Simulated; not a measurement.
This is a relaxation of cell and atoms with a PAW code on SnGe3O8 on the sites of the rutile structure (relaxed group Cmmm); the level of theory is PBE. The starting cell was estimated from covalent radii.

```yaml
crystal:
  lattice:
    - [3.23829442, -3.23829442, 0.0]
    - [3.23829442, 3.23829442, 0.0]
    - [0.0, 0.0, 6.16568933]
  atoms:
    - { symbol: Ge, position: [0.5, 0.5, 0.0] }
    - { symbol: Ge, position: [0.0, 0.0, 0.75] }
    - { symbol: O, position: [0.1940277, 0.1940277, 0.0] }
    - { symbol: O, position: [0.8059723, 0.8059723, 0.0] }
    - { symbol: O, position: [0.6940277, 0.3059723, 0.75] }
    - { symbol: O, position: [0.3059723, 0.6940277, 0.75] }
    - { symbol: Sn, position: [0.5, 0.5, 0.5] }
    - { symbol: Ge, position: [0.0, 0.0, 0.25] }
    - { symbol: O, position: [0.1940277, 0.1940277, 0.5] }
    - { symbol: O, position: [0.8059723, 0.8059723, 0.5] }
    - { symbol: O, position: [0.6940277, 0.3059723, 0.25] }
    - { symbol: O, position: [0.3059723, 0.6940277, 0.25] }
kpoints:
  mp_grid: { grid: [6, 6, 4] }
hamiltonian:
  xc: pbe
scf:
  occupations: { method: fermi_dirac, width: 0.02 }
relax:
  f_tol: 0.005
  cell: {}
```

The trajectory has 10 recorded frames, each with positions in Å and forces in eV/Å. The last, and any step after a large change of cell, is solved on a basis re-selected at its cell; pressure is positive in compression.

Step 1: energy 0.0 meV/atom from step 1, largest force component 2.921 eV/Å, pressure -4.45 GPa
```xyz
12
Lattice="3.2383 -3.2383 0.0000 3.2383 3.2383 0.0000 0.0000 0.0000 6.1657" Properties=species:S:1:pos:R:3:forces:R:3 pbc="T T T"
Ge    3.2383    0.0000    0.0000    0.0000    0.0000    0.0000
Ge    0.0000    0.0000    4.6243    0.0000    0.0000    0.2215
O     1.2566    0.0000    0.0000   -0.2224    0.0000    0.0000
O     5.2200    0.0000    0.0000    0.2224    0.0000    0.0000
O     3.2383   -1.2566    4.6243    0.0000   -1.3463    1.9939
O     3.2383    1.2566    4.6243    0.0000    1.3463    1.9939
Sn    3.2383    0.0000    3.0828    0.0000    0.0000    0.0000
Ge    0.0000    0.0000    1.5414    0.0000    0.0000   -0.2215
O     1.2566    0.0000    3.0828   -2.9207    0.0000    0.0000
O     5.2200    0.0000    3.0828    2.9207    0.0000    0.0000
O     3.2383   -1.2566    1.5414    0.0000   -1.3463   -1.9939
O     3.2383    1.2566    1.5414    0.0000    1.3463   -1.9939
```

Step 2: energy -62.7 meV/atom from step 1, largest force component 0.608 eV/Å, pressure -4.43 GPa
```xyz
12
Lattice="3.2478 -3.2454 0.0000 3.2478 3.2454 0.0000 0.0000 0.0000 6.0576" Properties=species:S:1:pos:R:3:forces:R:3 pbc="T T T"
Ge    3.2478    0.0000    0.0000    0.0000    0.0000    0.0000
Ge    0.0000    0.0000    4.5788    0.0000    0.0000   -0.1770
O     1.2823    0.0000    0.0000   -0.6084    0.0000    0.0000
O     5.2132    0.0000    0.0000    0.6084    0.0000    0.0000
O     3.2478   -1.3012    4.6086    0.0000    0.1126    0.5948
O     3.2478    1.3012    4.6086    0.0000   -0.1126    0.5948
Sn    3.2478    0.0000    3.0288    0.0000    0.0000    0.0000
Ge    0.0000    0.0000    1.4788    0.0000    0.0000    0.1770
O     1.1923    0.0000    3.0288   -0.4657    0.0000    0.0000
O     5.3032    0.0000    3.0288    0.4657    0.0000    0.0000
O     3.2478   -1.3012    1.4490    0.0000    0.1126   -0.5948
O     3.2478    1.3012    1.4490    0.0000   -0.1126   -0.5948
```

Step 3: energy -72.7 meV/atom from step 1, largest force component 0.209 eV/Å, pressure +0.41 GPa
```xyz
12
Lattice="3.2397 -3.1974 0.0000 3.2397 3.1974 0.0000 0.0000 0.0000 6.0236" Properties=species:S:1:pos:R:3:forces:R:3 pbc="T T T"
Ge    3.2397    0.0000    0.0000    0.0000    0.0000    0.0000
Ge    0.0000    0.0000    4.5538    0.0000    0.0000    0.2090
O     1.2596    0.0000    0.0000   -0.0685    0.0000    0.0000
O     5.2198    0.0000    0.0000    0.0685    0.0000    0.0000
O     3.2397   -1.2782    4.6151    0.0000    0.0956   -0.0751
O     3.2397    1.2782    4.6151    0.0000   -0.0956   -0.0751
Sn    3.2397    0.0000    3.0118    0.0000    0.0000    0.0000
Ge    0.0000    0.0000    1.4699    0.0000    0.0000   -0.2090
O     1.1730    0.0000    3.0118    0.1163    0.0000    0.0000
O     5.3065    0.0000    3.0118   -0.1163    0.0000    0.0000
O     3.2397   -1.2782    1.4086    0.0000    0.0956    0.0751
O     3.2397    1.2782    1.4086    0.0000   -0.0956    0.0751
```

Step 4: energy -73.0 meV/atom from step 1, largest force component 0.092 eV/Å, pressure +0.09 GPa
```xyz
12
Lattice="3.2504 -3.2043 0.0000 3.2504 3.2043 0.0000 0.0000 0.0000 6.0060" Properties=species:S:1:pos:R:3:forces:R:3 pbc="T T T"
Ge    3.2504    0.0000    0.0000    0.0000    0.0000    0.0000
Ge    0.0000    0.0000    4.5439    0.0000    0.0000    0.0489
O     1.2629    0.0000    0.0000   -0.0923    0.0000    0.0000
O     5.2379    0.0000    0.0000    0.0923    0.0000    0.0000
O     3.2504   -1.2801    4.6006    0.0000    0.0851   -0.0226
O     3.2504    1.2801    4.6006    0.0000   -0.0851   -0.0226
Sn    3.2504    0.0000    3.0030    0.0000    0.0000    0.0000
Ge    0.0000    0.0000    1.4622    0.0000    0.0000   -0.0489
O     1.1810    0.0000    3.0030   -0.0462    0.0000    0.0000
O     5.3198    0.0000    3.0030    0.0462    0.0000    0.0000
O     3.2504   -1.2801    1.4054    0.0000    0.0851    0.0226
O     3.2504    1.2801    1.4054    0.0000   -0.0851    0.0226
```

Step 5: energy -73.1 meV/atom from step 1, largest force component 0.035 eV/Å, pressure -0.03 GPa
```xyz
12
Lattice="3.2545 -3.2091 0.0000 3.2545 3.2091 0.0000 0.0000 0.0000 5.9996" Properties=species:S:1:pos:R:3:forces:R:3 pbc="T T T"
Ge    3.2545    0.0000    0.0000    0.0000    0.0000    0.0000
Ge    0.0000    0.0000    4.5408    0.0000    0.0000   -0.0256
O     1.2601    0.0000    0.0000   -0.0253    0.0000    0.0000
O     5.2489    0.0000    0.0000    0.0253    0.0000    0.0000
O     3.2545   -1.2787    4.5955    0.0000    0.0206    0.0011
O     3.2545    1.2787    4.5955    0.0000   -0.0206    0.0011
Sn    3.2545    0.0000    2.9998    0.0000    0.0000    0.0000
Ge    0.0000    0.0000    1.4589    0.0000    0.0000    0.0256
O     1.1814    0.0000    2.9998   -0.0354    0.0000    0.0000
O     5.3276    0.0000    2.9998    0.0354    0.0000    0.0000
O     3.2545   -1.2787    1.4041    0.0000    0.0206   -0.0011
O     3.2545    1.2787    1.4041    0.0000   -0.0206   -0.0011
```

Step 6: energy -73.1 meV/atom from step 1, largest force component 0.008 eV/Å, pressure 0.00 GPa
```xyz
12
Lattice="3.2558 -3.2102 0.0000 3.2558 3.2102 0.0000 0.0000 0.0000 5.9971" Properties=species:S:1:pos:R:3:forces:R:3 pbc="T T T"
Ge    3.2558    0.0000    0.0000    0.0000    0.0000    0.0000
Ge    0.0000    0.0000    4.5381    0.0000    0.0000    0.0000
O     1.2588    0.0000    0.0000    0.0032    0.0000    0.0000
O     5.2527    0.0000    0.0000   -0.0032    0.0000    0.0000
O     3.2558   -1.2781    4.5935    0.0000   -0.0001    0.0019
O     3.2558    1.2781    4.5935    0.0000    0.0001    0.0019
Sn    3.2558    0.0000    2.9985    0.0000    0.0000    0.0000
Ge    0.0000    0.0000    1.4590    0.0000    0.0000    0.0000
O     1.1804    0.0000    2.9985    0.0083    0.0000    0.0000
O     5.3312    0.0000    2.9985   -0.0083    0.0000    0.0000
O     3.2558   -1.2781    1.4036    0.0000   -0.0001   -0.0019
O     3.2558    1.2781    1.4036    0.0000    0.0001   -0.0019
```

Step 7: energy -73.1 meV/atom from step 1, largest force component 0.000 eV/Å, pressure 0.00 GPa
```xyz
12
Lattice="3.2558 -3.2105 0.0000 3.2558 3.2105 0.0000 0.0000 0.0000 5.9966" Properties=species:S:1:pos:R:3:forces:R:3 pbc="T T T"
Ge    3.2558    0.0000    0.0000    0.0000    0.0000    0.0000
Ge    0.0000    0.0000    4.5378    0.0000    0.0000   -0.0001
O     1.2590    0.0000    0.0000   -0.0001    0.0000    0.0000
O     5.2526    0.0000    0.0000    0.0001    0.0000    0.0000
O     3.2558   -1.2782    4.5932    0.0000    0.0000    0.0000
O     3.2558    1.2782    4.5932    0.0000    0.0000    0.0000
Sn    3.2558    0.0000    2.9983    0.0000    0.0000    0.0000
Ge    0.0000    0.0000    1.4589    0.0000    0.0000    0.0001
O     1.1806    0.0000    2.9983    0.0000    0.0000    0.0000
O     5.3310    0.0000    2.9983    0.0000    0.0000    0.0000
O     3.2558   -1.2782    1.4034    0.0000    0.0000    0.0000
O     3.2558    1.2782    1.4034    0.0000    0.0000    0.0000
```

Step 8: energy -71.9 meV/atom from step 1, largest force component 0.001 eV/Å, pressure -0.21 GPa
```xyz
12
Lattice="3.2558 -3.2105 0.0000 3.2558 3.2105 0.0000 0.0000 0.0000 5.9966" Properties=species:S:1:pos:R:3:forces:R:3 pbc="T T T"
Ge    3.2558    0.0000    0.0000    0.0000    0.0000    0.0000
Ge    0.0000    0.0000    4.5378    0.0000    0.0000    0.0000
O     1.2590    0.0000    0.0000   -0.0007    0.0000    0.0000
O     5.2526    0.0000    0.0000    0.0007    0.0000    0.0000
O     3.2558   -1.2782    4.5932    0.0000    0.0014   -0.0002
O     3.2558    1.2782    4.5932    0.0000   -0.0014   -0.0002
Sn    3.2558    0.0000    2.9983    0.0000    0.0000    0.0000
Ge    0.0000    0.0000    1.4589    0.0000    0.0000    0.0000
O     1.1806    0.0000    2.9983   -0.0010    0.0000    0.0000
O     5.3310    0.0000    2.9983    0.0010    0.0000    0.0000
O     3.2558   -1.2782    1.4034    0.0000    0.0014    0.0002
O     3.2558    1.2782    1.4034    0.0000   -0.0014    0.0002
```

Step 9: energy -71.9 meV/atom from step 1, largest force component 0.004 eV/Å, pressure +0.01 GPa
```xyz
12
Lattice="3.2562 -3.2100 0.0000 3.2562 3.2100 0.0000 0.0000 0.0000 5.9916" Properties=species:S:1:pos:R:3:forces:R:3 pbc="T T T"
Ge    3.2562    0.0000    0.0000    0.0000    0.0000    0.0000
Ge    0.0000    0.0000    4.5338    0.0000    0.0000    0.0007
O     1.2592    0.0000    0.0000   -0.0022    0.0000    0.0000
O     5.2533    0.0000    0.0000    0.0022    0.0000    0.0000
O     3.2562   -1.2780    4.5893    0.0000   -0.0037    0.0024
O     3.2562    1.2780    4.5893    0.0000    0.0037    0.0024
Sn    3.2562    0.0000    2.9958    0.0000    0.0000    0.0000
Ge    0.0000    0.0000    1.4578    0.0000    0.0000   -0.0007
O     1.1808    0.0000    2.9958   -0.0019    0.0000    0.0000
O     5.3316    0.0000    2.9958    0.0019    0.0000    0.0000
O     3.2562   -1.2780    1.4022    0.0000   -0.0037   -0.0024
O     3.2562    1.2780    1.4022    0.0000    0.0037   -0.0024
```

Step 10: energy -71.9 meV/atom from step 1, largest force component 0.004 eV/Å, pressure +0.01 GPa
```xyz
12
Lattice="3.2562 -3.2100 0.0000 3.2562 3.2100 0.0000 0.0000 0.0000 5.9916" Properties=species:S:1:pos:R:3:forces:R:3 pbc="T T T"
Ge    3.2562    0.0000    0.0000    0.0000    0.0000    0.0000
Ge    0.0000    0.0000    4.5338    0.0000    0.0000    0.0007
O     1.2592    0.0000    0.0000   -0.0021    0.0000    0.0000
O     5.2533    0.0000    0.0000    0.0021    0.0000    0.0000
O     3.2562   -1.2780    4.5893    0.0000   -0.0036    0.0024
O     3.2562    1.2780    4.5893    0.0000    0.0036    0.0024
Sn    3.2562    0.0000    2.9958    0.0000    0.0000    0.0000
Ge    0.0000    0.0000    1.4578    0.0000    0.0000   -0.0007
O     1.1808    0.0000    2.9958   -0.0019    0.0000    0.0000
O     5.3316    0.0000    2.9958    0.0019    0.0000    0.0000
O     3.2562   -1.2780    1.4022    0.0000   -0.0036   -0.0024
O     3.2562    1.2780    1.4022    0.0000    0.0036   -0.0024
```

The walk took 8 steps and changed the volume by -3.1 %. The last SCF, on a fresh basis, lies 71.9 meV an atom below the first. Final cell: it is orthorhombic, Cmmm (No. 65); a = 6.420 Å, b = 6.512 Å, c = 5.992 Å in the conventional setting, 10.44 Å³ an atom. Ge is surrounded by 6 O at 1.90–2.00 Å; Ge is surrounded by 6 O at 1.93–1.94 Å; O is surrounded by 3 Ge at 1.93–2.00 Å; O is surrounded by 2 Ge at 1.90–1.93 Å and 1 Sn at 2.04 Å; Sn is surrounded by 6 O at 2.04–2.08 Å; O is surrounded by 2 Ge at 1.94 Å and 1 Sn at 2.08 Å.

It took 30 s on 1 × NVIDIA H100 80GB HBM3 with 2 threads of AMD EPYC 7R13 Processor (Zen 3) (shared host); peak host memory 1.2 GiB.

Spin-unpolarised throughout. Whether this structure exists isn't addressed.
